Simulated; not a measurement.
All numbers below come from DFT PBE, scalar-relativistic, plane waves, PAW, and for the lanthanide a 4f-in-core norm-conserving potential. Settings: cutoff 690 eV, Γ-centred meshes spaced at most about 0.3 Å⁻¹, and about 0.25 Å⁻¹ or finer for metals (2π included), Gaussian smearing. No spin polarisation.

Each guess is relaxed in cell and atoms at zero pressure, on a coarse mesh first where it starts far from rest and then on a converged one. The steps can't lower the symmetry of the start, but it can rise. Energies are static (0 K, no zero-point motion).

Two unrelaxed guesses for SmS:

A.

Space group F-43m (No. 216). a = 6.040 Å, b = 6.040 Å, c = 6.040 Å, α = 90.00°, β = 90.00°, γ = 90.00°
```
atom  site  symmetry       x       y       z
  Sm    4a      -43m  0.0000  0.0000  0.0000
   S    4c      -43m  0.2500  0.2500  0.2500
```

B.

Space group P6_3/mmc (No. 194). a = 4.033 Å, b = 4.033 Å, c = 5.900 Å, α = 90.00°, β = 90.00°, γ = 120.00°
| atom | site | symmetry | x | y | z |
| --- | --- | --- | --- | --- | --- |
| Sm | 2a | -3m. | 0.0000 | 0.0000 | 0.0000 |
| S | 2c | -6m2 | 0.3333 | 0.6667 | 0.2500 |

Question: Where do they end, and which end is lower?

Answer: B ends lower, by 0.32 eV/atom. A: F-43m at 27.5 Å³/atom → F-43m (zinc blende type) at 30.7 Å³/atom; B: P6_3/mmc at 20.8 Å³/atom → P6_3/mmc (nickel arsenide type) at 23.2 Å³/atom. Counting S atoms around Sm (those within 1.25 times the shortest such distance or 1.15 times the sum of covalent radii, 1.27 where that leaves under three), the end of A has Sm 4 and the end of B has Sm 6. End of A. Conventional cell: a = 6.259 Å. Sm has 4 S at 2.71 Å; S is surrounded by 4 Sm at 2.71 Å. End of B. Conventional cell: a = 3.871 Å, c = 7.162 Å. Around Sm lie 6 S at 2.86 Å; S is surrounded by 6 Sm at 2.86 Å.

Ends held by symmetry can be saddle points. Neither end is the lowest form computed: that has the rock salt type, space group Fm-3m (No. 225) and lies 129 meV/atom below the better end. In F-43m an odd number of valence electrons (the lanthanide is held trivalent, its 4f shell in the core) allows no gap without spin; another valence of the lanthanide, a larger cell or a magnetic state could open one. Some structure types and database cells were kept out of the candidates from the start, so a known form may be missing.

The lanthanide is trivalent by construction, without f bands, f moments or other valences.
